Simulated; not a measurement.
Theory: DFT PBE, scalar-relativistic, plane waves, PAW, and for the lanthanide a 4f-in-core norm-conserving potential. Settings: cutoff 770 eV, Γ-centred meshes spaced at most about 0.3 Å⁻¹, and about 0.25 Å⁻¹ or finer for metals (2π included), Gaussian smearing. No spin polarisation.

Each guess is relaxed in cell and atoms at zero pressure, on a coarse mesh first where it starts far from rest and then on a converged one. The steps can't lower the symmetry of the start, but it can rise. Energies are static (0 K, no zero-point motion).

Two unrelaxed guesses for NaErBr4:

A.

```
CELL_PARAMETERS angstrom
0.00000 4.56044 4.56044
4.56044 0.00000 4.56044
4.56044 4.56044 0.00000
ATOMIC_POSITIONS crystal
Na 0.75000 0.75000 0.75000
Er 0.00000 0.00000 0.00000
Br 0.87311 0.37563 0.37563
Br 0.37563 0.37563 0.37563
Br 0.37563 0.87311 0.37563
Br 0.37563 0.37563 0.87311
```

B.

```
CELL_PARAMETERS angstrom
4.43254 0.00000 0.00000
0.00000 4.43254 0.00000
0.00000 0.00000 7.58750
ATOMIC_POSITIONS crystal
Na 0.00000 0.00000 0.00000
Er 0.50000 0.50000 0.50000
Br 0.50000 0.50000 0.78722
Br 0.50000 0.50000 0.21278
Br 0.50000 0.00000 0.50000
Br 0.00000 0.50000 0.50000
```

Problem. Which guess leads to the lower structure, and by how much?

Solution. B ends lower, by 1.41 eV/atom. A: F-43m at 31.6 Å³/atom → F-43m at 31.0 Å³/atom; B: P4/mmm at 24.8 Å³/atom → P4/mmm at 45.2 Å³/atom. Counting Br atoms around Er and Na (those within 1.25 times the shortest such distance or 1.15 times the sum of covalent radii, 1.27 where that leaves under three; a plus sign parts nearer from farther groups; the shortest distance is added where it exceeds 1.18 times the sum of covalent radii), the end of A has Na 12 from 3.8 Å, Er 12 from 3.8 Å and the end of B has Na 8+8 from 4.3 Å, Er 6. End of A. Conventional cell: a = 9.057 Å. Around Na lie 12 Br at 3.76 Å and 4 Er at 3.92 Å; around Er lie 12 Br at 3.75 Å and 4 Na at 3.92 Å; around Br lie 6 Br at 3.19–3.21 Å, 3 Er at 3.75 Å and 3 Na at 3.76 Å. End of B. Conventional cell: a = 5.478 Å, c = 9.033 Å. Na has 8 Br at 4.25 Å (long against the sum of covalent radii); around Er lie 6 Br at 2.74–2.76 Å; Br on a site of symmetry 4mm is surrounded by 1 Er at 2.76 Å, 1 Br at 3.52 Å, 4 Br at 3.88 Å and 4 Na at 4.25 Å; 1 more site not described.

Ends held by symmetry can be saddle points. Neither end is the lowest form computed: that has Na and Er ordered on fluorite sites, space group P4/mmm (No. 123) and lies 93 meV/atom below the better end. Weakly bound directions are ill-defined at this level, which has no dispersion term (P4/mmm), and this can change margins and order among such cells.

Some types were kept out of the candidates beforehand, so the set may lack a known form.

The lanthanide is trivalent by construction, without f bands, f moments or other valences.
